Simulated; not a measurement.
All numbers below come from an electronic-structure code, DFT PBE, scalar-relativistic, plane waves, PAW. Settings: cutoff 420 eV, Γ-centred meshes spaced at most about 0.3 Å⁻¹, and about 0.25 Å⁻¹ or finer for metals (2π included), Gaussian smearing. No spin polarisation.

These are static total energies at zero pressure.

Two forms of MgNi5Te6 were relaxed alike.

A.

Space group P-31m (No. 162). a = 7.107 Å, b = 7.107 Å, c = 5.434 Å, α = 90.00°, β = 90.00°, γ = 120.00°
| atom | site | symmetry | x | y | z |
| --- | --- | --- | --- | --- | --- |
| Mg | 1a | -3.m | 0.0000 | 0.0000 | 0.0000 |
| Ni | 2d | 3.2 | 0.3333 | 0.6667 | 0.5000 |
| Ni | 1b | -3.m | 0.0000 | 0.0000 | 0.5000 |
| Ni | 2c | 3.2 | 0.3333 | 0.6667 | 0.0000 |
| Te | 6k | ..m | 0.3465 | 0.0000 | 0.2589 |

B.

Space group P-4m2 (No. 115). a = 4.150 Å, b = 4.150 Å, c = 17.423 Å, α = 90.00°, β = 90.00°, γ = 90.00°
```json
{"atom": "Mg", "site": "1d", "symmetry": "-4m2", "x": "0.0000", "y": "0.0000", "z": "0.5000"}
{"atom": "Ni", "site": "2e", "symmetry": "2mm.", "x": "0.0000", "y": "0.0000", "z": "0.8432"}
{"atom": "Ni", "site": "1b", "symmetry": "-4m2", "x": "0.5000", "y": "0.5000", "z": "0.0000"}
{"atom": "Ni", "site": "2f", "symmetry": "2mm.", "x": "0.5000", "y": "0.5000", "z": "0.3145"}
{"atom": "Te", "site": "2g", "symmetry": "2mm.", "x": "0.5000", "y": "0.0000", "z": "0.9216"}
{"atom": "Te", "site": "2g", "symmetry": "2mm.", "x": "0.5000", "y": "0.0000", "z": "0.2354"}
{"atom": "Te", "site": "2g", "symmetry": "2mm.", "x": "0.0000", "y": "0.5000", "z": "0.3933"}
```

Question: Which form is favoured at zero pressure, and by what margin per atom?

Answer: A is lower, by 45 meV/atom. A has Mg and Ni ordered on nickel arsenide sites, space group P-31m (No. 162), 19.8 Å³/atom and no gap on its mesh; B has Mg and Ni ordered on zinc blende sites, space group P-4m2 (No. 115), 25.0 Å³/atom and no gap. Counting Te atoms around Mg and Ni (those within 1.25 times the shortest such distance or 1.15 times the sum of covalent radii, 1.27 where that leaves under three), A has Mg 6, Ni 6 and B has Mg 4, Ni 4. The denser one is the lower, and pressure would at first widen the difference. Both come from invented guesses. The lowest form computed isn't among them: it has Mg and Ni ordered on nickel arsenide sites, space group P-3m1 (No. 164), 19.8 Å³/atom and lies 40 meV/atom below the best shown.

Spin–orbit coupling, which can matter for Te, is left out. Cells relaxed within their symmetry can be saddle points. Some candidate types were left out of the draw beforehand, so a known form may be missing.
